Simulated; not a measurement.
The cell is LaY₃O₆ on the sites of A-La2O3 (relaxed group Pm); cell and atoms were relaxed with r2SCAN. It is monoclinic, Pm (No. 6); conventional cell a = 5.904 Å, b = 3.696 Å, c = 6.546 Å, β = 90.8°, 14.28 Å³ an atom. La has 7 O at 2.31–2.77 Å; Y has 6 O at 2.17–2.60 Å; O has 3 Y at 2.23–2.27 Å and 1 La at 2.59 Å; O has 2 Y at 2.23–2.26 Å and 2 La at 2.32 Å; O has 5 Y at 2.51–2.60 Å and 1 La at 2.77 Å; Y has 7 O at 2.22–2.58 Å; Y has 7 O at 2.22–2.56 Å; O has 4 Y at 2.17–2.34 Å (further sites aren't listed).

```
La Y O
1.0
     5.90424    0.00000   -0.03971
     0.00000    3.69559    0.00000
    -0.04393    0.00000    6.54609
La Y O
1 3 6
Cartesian
  4.5136 0.0000 2.2077
  1.5349 1.8478 0.9730
  4.4090 1.8478 5.4095
  1.4514 0.0000 4.3764
  1.9256 0.0000 2.1612
  3.7928 1.8478 0.9951
  0.0567 0.0000 -0.1150
  2.0738 1.8478 5.4311
  3.7316 0.0000 4.3864
  -0.0702 1.8478 3.4733
```

4 runs of the program on this cell differ in the functional (and in the settings that go with it). Levels are in eV from each run's valence top; v1 is the last filled band, c1 the first empty one.

Run A, mean stress +2.1 GPa (compression positive):
```
point     v4     v3     v2     v1    c1    c2
    Γ  -0.49  -0.46  -0.33   0.00  4.02  4.72
    Z  -0.64  -0.61  -0.52  -0.40  4.28  4.56
    D  -0.49  -0.46  -0.44  -0.29  3.99  4.64
    B  -0.78  -0.49  -0.48  -0.23  4.34  4.40
```

Run B, mean stress -1.2 GPa (compression positive):
```
point     v4     v3     v2     v1    c1    c2
    Γ  -0.52  -0.51  -0.36   0.00  5.48  6.25
    Z  -0.69  -0.67  -0.57  -0.44  5.72  6.19
    D  -0.54  -0.50  -0.50  -0.33  5.44  6.25
    B  -0.83  -0.53  -0.52  -0.27  5.82  5.99
```

Run C, mean stress -1.1 GPa (compression positive):
```
point     v4     v3     v2     v1    c1    c2
    Γ  -0.52  -0.51  -0.37   0.00  6.22  6.98
    Z  -0.70  -0.68  -0.58  -0.45  6.47  6.94
    D  -0.54  -0.51  -0.50  -0.33  6.19  7.01
    B  -0.84  -0.54  -0.52  -0.28  6.57  6.74
```

Run D, mean stress 0.0 GPa (compression positive):
```
point     v4     v3     v2     v1    c1    c2
    Γ  -0.50  -0.47  -0.34   0.00  4.52  5.27
    Z  -0.65  -0.62  -0.52  -0.40  4.71  5.06
    D  -0.49  -0.47  -0.45  -0.29  4.47  5.16
    B  -0.79  -0.49  -0.49  -0.23  4.84  4.93
```

Task: Match the runs to PBE, r2SCAN, HSE06, PBE0.

Result: A is PBE, B is HSE06, C is PBE0, D is r2SCAN. In order of the gap: PBE 3.99, r2SCAN 4.47, HSE06 5.44, PBE0 6.19 eV. The stress vanishes for r2SCAN, which relaxed the cell.

No spin polarisation and no zero-point or thermal motion; the cell was built from a prototype and may be hypothetical.

Spin-orbit coupling is left out.

The program warns that its thresholds are loose for a hybrid's stress.

The meshes of the hybrids are coarse, so their gaps aren't converged to the digits shown.

Wall-clock times with 10 atoms in the input: PBE band structure, 27 s on 2 threads; HSE06 single point, 36 s on one NVIDIA H100 GPU, with 2 threads; r2SCAN single point, 37 s on 2 threads; PBE0 single point, 40 s on one NVIDIA H100 GPU, with 2 threads; PBE relaxation, 2.3 min on 2 threads; r2SCAN relaxation, 2.5 min on 2 threads. They ran on 2 threads of AMD EPYC 7R13 (Zen 3), plus one NVIDIA H100 GPU for 2 of the runs. Launch command of the longest: `dft run input.yaml --threads 2 --pin off --max-ram 18432MiB --backend cpu --events-out ev --progress --plain --runs-dir out`. Each time covers all that its run computed. The hosts were shared, so the times are rough. The program was a development build.
